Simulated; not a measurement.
# Pd$_{2}$Pb$_{2}$SO$_{3}$ in the program, single run

input.yaml:

```yaml
crystal:
  lattice:
    - [-0.031679, 0.061734, 4.569775]
    - [4.755353, -2.80888, 2.216547]
    - [4.819913, 2.865818, -2.280857]
  atoms:
    - { symbol: Pb, position: [0.004243, 0.759707, 0.240675] }
    - { symbol: Pb, position: [0.967138, 0.251239, 0.736081] }
    - { symbol: Pd, position: [0.518346, 0.984252, 0.514138] }
    - { symbol: Pd, position: [0.484748, 0.493758, 0.983135] }
    - { symbol: S, position: [0.998756, 0.364749, 0.359803] }
    - { symbol: O, position: [0.491994, 0.150115, 0.141646] }
    - { symbol: O, position: [0.011566, 0.64355, 0.658171] }
    - { symbol: O, position: [0.530541, 0.83963, 0.879791] }
kpoints:
  mp_grid: { grid: [5, 4, 4], shift: [0.0, 0.0, 0.0] }
magnetization:
  spin_polarized: true
scf:
  occupations: { method: tetrahedron }
hamiltonian:
  pseudopotentials: { kind: paw }
  xc: pbe
total_charge: 2
basis:
  ecutwfc: 420
output:
  forces: true
  stress: true
  eigenvalues: true
  write_density: true
  write_potential: true
  elf: true
  volumetric_format: npy
accuracy: high
```

Run with:

```bash
dft run input.yaml --threads 1 --pin off --max-ram 2560MiB --backend cpu --events-out ev --progress --plain --runs-dir out
```

Origin of the cell: a cell with a point defect, so it need not be a known compound.

Output (shortened):

```
Warning: output.forces, output.stress, relax.cell or npt_langevin: where a Kohn–Sham band that disperses or a degenerate level is filled in part under the method tetrahedron, the forces or th […]
band count auto-derived: 53 (N_el = 86.0; filled up to band 43; 52 by the electrons, moments and atoms)
Pseudopotentials: kind: paw
Pseudopotential: Pb, paw, valence charge 14, recommended cutoff 420 eV (normal), Pb.paw
Pseudopotential: Pd, paw, valence charge 18, recommended cutoff 420 eV (normal), Pd.paw
Pseudopotential: S, paw, valence charge 6, recommended cutoff 420 eV (normal), S.paw
Pseudopotential: O, paw, valence charge 6, recommended cutoff 420 eV (normal), O.paw
Functional definition: PBE
  exchange = pbe_x(kappa = kappa, mu = beta*pi^2/3)
  correlation = pbe_c(beta = beta)
Crystal: 8 atoms, lattice volume = 125.472 Å³
Basis set: ecut = 420 eV, 2441 PW (Γ), exchange–correlation on 72×90×96 points (8 copies of the dense FFT grid, shifted against one another)
[… 12 lines left out …]
Initial density: superposition of atomic densities (chi_scale 0.1, normalization cell, long waves kept (reshape's long-wave potential 0.07 eV rms))
Functional: x = pbe(κ = 0.804, μ = 0.219515), c = pbe(β = 0.066725)
SCF iter   1: F=—  HF=-40383.286543 eV  Δρ=4.26e-2  dr2=5.45e0  dr2_m=0.00e0  M=0.000 μB ∫|m|=0.000 μB  defer=25
SCF iter   2: F=—  HF=-40382.375740 eV  Δρ=2.87e-2  dr2=2.66e0  dr2_m=0.00e0  M=0.000 μB ∫|m|=0.000 μB  defer=107
SCF iter   3: F=—  HF=-40378.030180 eV  Δρ=5.08e-2  dr2=1.56e0  dr2_m=2.58e0  M=4.789 μB ∫|m|=4.796 μB  defer=107
SCF iter   4: F=—  HF=-40381.060447 eV  Δρ=3.71e-2  dr2=7.03e-1  dr2_m=1.40e0  M=0.966 μB ∫|m|=1.179 μB  defer=195
SCF iter   5: F=—  HF=-40381.526600 eV  Δρ=2.60e-2  dr2=5.97e-1  dr2_m=5.68e-1  M=0.297 μB ∫|m|=0.532 μB  defer=226
SCF iter   6: F=—  HF=-40381.778986 eV  Δρ=1.67e-2  dr2=1.04e0  dr2_m=8.58e-2  M=0.098 μB ∫|m|=0.241 μB  defer=226
SCF iter   7: F=—  HF=-40381.702411 eV  Δρ=3.22e-3  dr2=1.72e-2  dr2_m=7.71e-3  M=-0.027 μB ∫|m|=0.039 μB  defer=226
SCF iter   8: F=—  HF=-40381.706965 eV  Δρ=1.42e-3  dr2=1.12e-2  dr2_m=0.00e0  M=0.000 μB ∫|m|=0.000 μB  defer=36
SCF iter   9: F=—  HF=-40381.709017 eV  Δρ=1.75e-3  dr2=1.74e-2  dr2_m=0.00e0  M=0.000 μB ∫|m|=0.000 μB  defer=113
SCF iter  10: F=—  HF=-40381.706630 eV  Δρ=3.59e-4  dr2=1.28e-3  dr2_m=0.00e0  M=0.000 μB ∫|m|=0.000 μB  defer=113
[… 2 lines left out …]
SCF iter  13: F=—  HF=-40381.707274 eV  Δρ=4.00e-5  dr2=1.27e-5  dr2_m=0.00e0  M=0.000 μB ∫|m|=0.000 μB  defer=113
SCF iter  14: F=—  HF=-40381.707271 eV  Δρ=2.24e-5  dr2=3.75e-6  dr2_m=0.00e0  M=0.000 μB ∫|m|=0.000 μB  defer=113
SCF iter  15: F=—  HF=-40381.707275 eV  Δρ=3.20e-5  dr2=6.95e-6  dr2_m=0.00e0  M=0.000 μB ∫|m|=0.000 μB  defer=113
SCF iter  16: F=—  HF=-40381.707273 eV  Δρ=4.12e-6  dr2=1.28e-7  dr2_m=0.00e0  M=0.000 μB ∫|m|=0.000 μB  defer=113
SCF iter  17: F=-40381.707273 eV  HF=-40381.707273 eV  Δρ=2.49e-6  dr2=3.74e-8  dr2_m=0.00e0  M=0.000 μB ∫|m|=0.000 μB
SCF iter  18: F=—  HF=-40381.707273 eV  Δρ=3.14e-6  dr2=5.02e-8  dr2_m=0.00e0  M=0.000 μB ∫|m|=0.000 μB  defer=113
SCF iter  19: F=—  HF=-40381.707273 eV  Δρ=9.63e-7  dr2=5.68e-9  dr2_m=0.00e0  M=0.000 μB ∫|m|=0.000 μB  defer=113
SCF iter  20: F=—  HF=-40381.707273 eV  Δρ=2.98e-7  dr2=7.44e-10  dr2_m=0.00e0  M=0.000 μB ∫|m|=0.000 μB  defer=113
SCF iter  21: F=—  HF=-40381.707273 eV  Δρ=2.26e-7  dr2=3.89e-10  dr2_m=0.00e0  M=0.000 μB ∫|m|=0.000 μB  defer=113
SCF iter  22: F=-40381.707273 eV  HF=-40381.707273 eV  Δρ=6.75e-8  dr2=3.33e-11  dr2_m=0.00e0  M=0.000 μB ∫|m|=0.000 μB
SCF 1 converged in 22 iterations: F = -40381.707273 eV  dr2 = 3.33e-11
this state was not tested for a lower state beside it, because cold or Methfessel-Paxton smearing, or corrected tetrahedra, fill the levels in a way that the test cannot read (fill_not_monotonic; see scf.lower_state_search)
SCF converged after 22 iterations
Magnetization: 0.0000 μB (43.0000 up, 43.0000 down)
Absolute magnetization: 0.0000 μB (∫|ρ↑−ρ↓|)
Spin contamination: 0.0000 ħ² per cell (⟨S²⟩ above its minimum at these occupations)
Per-site moments (μB) at R_I (Å): [(0.0, 0.905817), (0.0, 0.935678), (0.0, 0.847032), (0.0, 0.803892), (0.0, 0.917014), (0.0, 0.821094), (0.0, 0.803892), (0.0, 0.863231)]
Free energy (F): -40381.707273 eV
Harris-Foulkes:  -40381.707273 eV  (|F-HF|=7.28e-12)
Internal energy: -40381.707176 eV  (E = F + TS)
E sigma→0 (E₀):  -40381.707273 eV
Entropy (-TS):   -0.000097 eV (-0.012 meV/atom)
Fermi energy:    11.248776 eV
--- Per-component energies (eV) ---
  E_band       = -551.219024
  E_kinetic    = 2206.040553
  E_local      = -8083.463800  (includes V_loc(G=0)·N_el)
  E_nonlocal   = 1302.518468
  E_hartree    = 3246.195854
  E_xc         = -1076.090560
  E_vxc        = -1030.829624  (∫ρ·V_xc dr)
  E_paw        = -29383.818615  (= ΣΔE_a)
  E_vpaw       = -1437.883752  (= ΣTr[D̂ρ^β])
  E_aug_tail   = 0.007492  (compensation charges beyond the density's cutoff)
  E_ewald      = -8593.096567
  E_smearing   = -0.000097  (= −TS)
  E_deformation_potential = 35.324594  (in the stress; not in F)
  Σ components = -40381.707273   (vs F -40381.707273, Δ=0.00e0)
--- Forces (eV/Å), atoms counted from 1 ---
  atom   1  Pb     3.445788    -2.882588     2.968308
  atom   2  Pb     2.907122     3.670849    -2.479503
  atom   3  Pd     0.246515     0.394031     0.342266
  atom   4  Pd     1.460258     0.069032     0.906343
  atom   5  S     -6.069919     0.467496     0.057050
  atom   6  O     -0.135454     0.474303    -0.554081
  atom   7  O     -0.136870    -0.709879    -0.575943
  atom   8  O     -1.717440    -1.483244    -0.664440
  max |Σ_I F_I| component: 8.93e-7 eV/Å
--- Stress (GPa, compression-positive) ---
       15.101886      -0.113100       1.402976
       -0.113100      15.736269      -6.204837
        1.402976      -6.204838      12.552431
  P = ⅓ Tr σ = 14.4635 GPa (144.635 kbar)
```

Caveats: charged cell with a uniform background, whose pressure depends on convention; forces and stress under tetrahedra may miss the slope of the energy; no spin-orbit coupling, though heavy elements are present; spin is on but no moment was typed; the given cell is far from equilibrium, with atoms too close or a volume far off; the k mesh is coarse if the cell is a metal.

Time: 28 s on 1 thread of AMD EPYC 9R45 96-Core Processor (Zen 5), on a shared host, peak memory 0.7 GiB, from the program's own first density.
